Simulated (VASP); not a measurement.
From VASP inputs to the unnamed code: K2Te (antifluorite)

INCAR

```
METAGGA = R2SCAN
ISMEAR = 0
IBRION = -1
ISIF = 2
NSW = 0
LCHARG = .TRUE.
SIGMA = 0.01
LASPH = .TRUE.
LWAVE = .FALSE.
NBANDS = 19
NELM = 120
ENCUT = 520
EDIFF = 1E-7
LELF = .TRUE.
LREAL = .FALSE.
ALGO = Normal
PREC = Accurate
```

KPOINTS

```
KPOINTS created by Atomic Simulation Environment
0
Gamma
6 6 6
0 0 0
```

KPOINTS_OPT

```
special points
6
Reciprocal
0.0000000000 0.0000000000 0.0000000000 1
0.5000000000 0.0000000000 0.5000000000 1
0.5000000000 0.2500000000 0.7500000000 1
0.3750000000 0.3750000000 0.7500000000 1
0.5000000000 0.5000000000 0.5000000000 1
0.6250000000 0.2500000000 0.6250000000 1
```

POSCAR

```
Te K
 1.0000000000000000
    -0.0000000000000000    4.0908734095071928    4.0908734095071928
     4.0908734095071928   -0.0000000000000000    4.0908734095071928
     4.0908734095071928    4.0908734095071928   -0.0000000000000000
 Te  K
   1   2
Cartesian
  0.0000000000000000  0.0000000000000000 -0.0000000000000000
  2.0454367047535964  2.0454367047535964  2.0454367047535964
  6.1363101142607892  6.1363101142607892  6.1363101142607892
```

VASP ran with the recommended PBE PAW datasets (24 valence electrons in the cell).

Write an unnamed-code input for this cell and level of theory.



```yaml
crystal:
  lattice:
    - [0.0, 4.0908734095, 4.0908734095]
    - [4.0908734095, 0.0, 4.0908734095]
    - [4.0908734095, 4.0908734095, 0.0]
  atoms:
    - { symbol: Te, position: [0.0, 0.0, 0.0] }
    - { symbol: K, position: [0.25, 0.25, 0.25] }
    - { symbol: K, position: [0.75, 0.75, 0.75] }
kpoints:
  mp_grid: { grid: [6, 6, 6] }
  band_path:
    path:
      - [0.0, 0.0, 0.0]
      - [0.5, 0.0, 0.5]
      - [0.5, 0.25, 0.75]
      - [0.375, 0.375, 0.75]
      - [0.5, 0.5, 0.5]
      - [0.625, 0.25, 0.625]
    npoints: 1
hamiltonian:
  xc: r2scan
scf:
  occupations: { method: fixed }
  n_extra_bands: 4
output:
  forces: true
  stress: true
  eigenvalues: true
```

Other inputs would serve too.

|  | VASP | unnamed code |
| --- | --- | --- |
| gap between bands v and c | 2.59 eV | 2.59 eV |
| least direct gap | 2.64 eV | 2.64 eV |
| pressure | 0.0 GPa | 0.0 GPa |

Datasets and cutoffs are each program's own. VASP's cell holds 24 valence electrons and the unnamed code's 34. The unnamed code's stress includes a Pulay correction; VASP's doesn't.

Time and hardware: the r2SCAN single point behind this (3 atoms in its input) took 4.3 min (wall time) on one MPI rank of Intel Xeon Platinum 8488C. The command was `mpirun -np 1 vasp_std`. The host was shared with other jobs.
